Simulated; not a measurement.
A single layer of EuCl$_{2}$ after relaxation:

```yaml
crystal:
  lattice:
    - [4.13109, 0.00000, 0.00000]
    - [-2.06554, 3.57762, 0.00000]
    - [0.00000, 0.00000, 32.00000]
  periodic: [true, true, false]
  atoms:
    - { symbol: Eu, position: [0.00000, 0.00000, 0.50000] }
    - { symbol: Cl, position: [0.33333, 0.66667, 0.55191] }
    - { symbol: Cl, position: [0.33333, 0.66667, 0.44809] }
```

These are results of an electronic-structure code, DFT PBE+U+D3(BJ), scalar-relativistic, plane waves, PAW, not measurements. Settings: cutoff 420 eV, Γ-centred mesh 6×6×1 on the computed 3-atom cell, Gaussian smearing of 0.02 eV; U_eff Eu 6.00 eV on the f shells (Löwdin-orthogonalised atomic orbitals); collinear spin with starting moments 7.6 0.0 0.0 μB. No periodic images along c.

| Item | Value |
| --- | --- |
| Band gap on the sampled k points | 3.39 eV |
| Least direct gap | 3.47 eV |
| Ionisation potential from the Kohn-Sham band edge | 7.00 eV |
| Electron affinity from the Kohn-Sham band edge | 3.61 eV |
| Moment | 7.00 μB per cell |
| Bader charges (e) | Eu1 1.51, Cl2 -0.75, Cl3 -0.75 |

The state reached may not be the lowest one. Spin-orbit coupling is left out, which matters for the bands of heavy elements. The sheet is a generated trial structure of the 1H type, which may not exist.

Cost: the PBE+U+D3(BJ) single point behind this (3 atoms in its input) needed 23 s on 4 threads of Intel Xeon 6975P-C (Granite Rapids), with a peak memory of 1.3 GiB. Command: `dft run input.yaml --threads 4 --pin off --max-ram 10240MiB --backend cpu --events-out ev --progress --plain --runs-dir out`. The host was shared, so the time is rough. The program was a development build.
